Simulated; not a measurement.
An input:

```yaml
crystal:
  lattice:
    - [2.6240787196, 0.0, 0.0]
    - [0.0, 2.6240787196, 0.0]
    - [0.0, 0.0, 2.6240787196]
  atoms:
    - { symbol: Os, position: [0.0, 0.0, 0.0] }
hamiltonian:
  xc: pbe
  pseudopotentials:
    kind: paw
    paw:
      Os: "pseudopotentials/Os.paw"
basis:
  ecutwfc: 420
  fft_grid_basis: typed
kpoints:
  mp_grid: { grid: [14, 14, 14], shift: [0, 0, 0] }
magnetization:
  spin_polarized: false
scf:
  occupations: { method: fermi_dirac, width: 0.1 }
  lower_state_search: "off"
output:
  stress: true
```

and its output:

```
Engine: dft, x86_64-unknown-linux-gnu
Pseudopotentials: kind: paw
Pseudopotential: Os, paw, valence charge 16, recommended cutoff 420 eV (normal) 
Functional definition: PBE
  parameter kappa = 0.804
  parameter beta = 0.06672455060314922
  exchange = pbe_x(kappa = kappa, mu = beta*pi^2/3)
  correlation = pbe_c(beta = beta)
Crystal: 1 atoms, lattice volume = 18.069 Å³
Basis set: ecut = 420 eV, 365 PW (Γ)
Bands: 12, of which v1, the nominal top of the filled ones, is band 8 counted from 1 (7 counted from 0)
Symmetry: 48 space group operations
Space group: Pm-3m (ITA 221), of the structure as read, at distance tolerance 2.6e-5 Å
k-points: 120 of 2744
Non-local potential: Os, projectors of the file, l = 0: 3, l = 1: 2, l = 2: 2, l = 3: 1
PAW form: soft (Blöchl's): semilocal exchange-correlation on the pseudo side does not see the compensation charge
PAW one-centre angular grid: Os, 590 points (default); XC on 64 Gauss nodes
Initial density: superposition of atomic densities (neutral atoms: chi_scale 0, normalization atom), corrected by the library's trained network
Initial wavefunctions: pseudopotential atomic-orbital guess
Functional: x = pbe(κ = 0.804, μ = 0.2195149727645171), c = pbe(β = 0.06672455060314922)
SCF iter   1: F=—  HF=-11382.949298 eV  |F-HF|=—  |Δ(HF+E_count)|=         —  Δρ=3.56e-3  dr2=1.21e-3  ethr=1.77e-3  ⟨swp⟩=4.9  Hψ=7572  notcnv=0
SCF iter   2: F=—  HF=-11382.949947 eV  |F-HF|=—  |Δ(HF+E_count)|=   6.49e-4  Δρ=2.10e-3  dr2=3.75e-4  ethr=7.59e-6  ⟨swp⟩=1.8  Hψ=2711  notcnv=0
SCF iter   3: F=—  HF=-11382.950439 eV  |F-HF|=—  |Δ(HF+E_count)|=   4.92e-4  Δρ=2.91e-4  dr2=1.40e-5  ethr=2.34e-6  ⟨swp⟩=2.1  Hψ=1667  notcnv=0
SCF iter   4: F=—  HF=-11382.950438 eV  |F-HF|=—  |Δ(HF+E_count)|=   1.79e-6  Δρ=6.00e-5  dr2=1.97e-7  ethr=8.74e-8  ⟨swp⟩=2.2  Hψ=2033  notcnv=0
iter 5 did not close the SCF: its close was put off for the readings that it lacked (scf_convergence_deferred on its scf_iter line)
SCF iter   5: F=-11382.950438 eV  HF=-11382.950438 eV  |F-HF|=3.36e-9  |Δ(HF+E_count)|=   1.95e-7  Δρ=5.70e-6  dr2=2.67e-9  ethr=1.23e-9  ⟨swp⟩=2.2  Hψ=2065  notcnv=0
SCF iter   6: F=-11382.950438 eV  HF=-11382.950438 eV  |F-HF|=5.46e-11  |Δ(HF+E_count)|=   3.75e-9  Δρ=1.42e-6  dr2=1.51e-10  ethr=1.67e-11  ⟨swp⟩=1.5  Hψ=4324  notcnv=0
SCF 1 converged in 6 iterations: F = -11382.950438 eV  dr2 = 1.51e-10
SCF converged after 6 iterations
Free energy (F): -11382.950438 eV
Harris-Foulkes:  -11382.950438 eV  (|F-HF|=5.46e-11)
Internal energy: -11382.892174 eV  (E = F + TS)
E sigma→0 (E₀):  -11382.921306 eV
Entropy (-TS):   -0.058264 eV (-58.264 meV/atom)
Fermi energy:    19.041315 eV
--- Per-component energies (eV) ---
  E_band       = -165.879858
  E_kinetic    = 559.404521
  E_local      = -1110.029667  (includes V_loc(G=0)·N_el)
  E_nonlocal   = -1.586921
  E_hartree    = 438.294658
  E_xc         = -264.432361
  E_vxc        = -280.953773  (∫ρ·V_xc dr)
  E_paw        = -9011.622718  (= ΣΔE_a)
  E_vpaw       = -209.303413  (= ΣTr[D̂ρ^β])
  E_aug_tail   = -0.000067  (compensation charges beyond the density's cutoff)
  E_ewald      = -1992.919619
  E_smearing   = -0.058264  (= −TS)
  E_closure    = 0.000000  (closes the sum)
  Σ components = -11382.950438   (vs F -11382.950438, Δ=0.00e0)
--- Stress (GPa, compression-positive) ---
      -16.958648      -0.000000       0.000000
       -0.000000     -16.958648       0.000000
        0.000000       0.000000     -16.958648
  P = ⅓ Tr σ = -16.9586 GPa (-169.586 kbar)
```

Launched by

```sh
dft run input.yaml --threads 1 --pin off --max-ram 3584MiB --backend cpu --events-out ev --progress --plain --runs-dir out
```

On 1 thread of Intel(R) Xeon(R) Platinum 8259CL CPU @ 2.50GHz (Skylake/Cascade Lake) (shared host) this took about 2.6 s of wall time and 2.3 s of CPU time.
